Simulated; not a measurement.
Method: DFT PBE, scalar-relativistic, plane waves, PAW. Settings: cutoff 420 eV, Γ-centred meshes spaced at most about 0.3 Å⁻¹, and about 0.25 Å⁻¹ or finer for metals (2π included), Gaussian smearing. No spin polarisation.

Temperature and zero-point effects are left out.

Two forms of Sr4AuN3 were relaxed alike.

A. Space group P4/mmm (No. 123), tetragonal, a = 3.272 Å, c = 14.353 Å. Sr on its first site has 4 N at 2.63 Å, 5 Sr at 3.12–3.27 Å and 4 Au at 3.38 Å; Sr on its second site is surrounded by 8 N at 2.81–2.97 Å and 6 Sr at 3.12–3.27 Å; Au has 4 Au at 3.27 Å, 8 Sr at 3.38 Å and 2 N at 3.72 Å; around N on a site of symmetry 4mm lie 4 Sr at 2.63 Å, 4 Sr at 2.97 Å, 5 N at 3.27–3.46 Å and 1 Au at 3.72 Å; N on a site of symmetry 4/mmm is surrounded by 8 Sr at 2.81 Å and 6 N at 3.27–3.46 Å.

B. Space group P4/mmm (No. 123), tetragonal, a = 4.912 Å, c = 8.316 Å. Sr is surrounded by 2 N at 2.50 Å, 2 N at 2.95 Å, 5 Sr at 3.28–3.47 Å and 2 Au at 3.52 Å; around Au lie 2 N at 2.06 Å and 8 Sr at 3.52 Å; N on a site of symmetry 4mm has 1 Au at 2.06 Å and 4 Sr at 2.50 Å; around N on a site of symmetry 4/mmm lie 8 Sr at 2.95 Å.

**Question.** Which would you expect to be lower, and how large is the difference?

**Answer.** B is lower, by 141 meV/atom. A has space group P4/mmm (No. 123), 19.2 Å³/atom and no gap on its mesh; B has space group P4/mmm (No. 123), 25.1 Å³/atom and no gap. Counting N atoms around Au and Sr (those within 1.25 times the shortest such distance or 1.15 times the sum of covalent radii; a plus sign parts nearer from farther groups; the shortest distance is added where it is long for a bond; a slash parts the counts of unlike sites), A has Sr 4/8, Au 2 from 3.7 Å and B has Sr 2+2, Au 2. The lower one is the more open, so pressure narrows the difference. Both come from invented guesses.

These runs have no spin–orbit coupling, which can matter for Au. Cells relaxed within their symmetry can be saddle points.
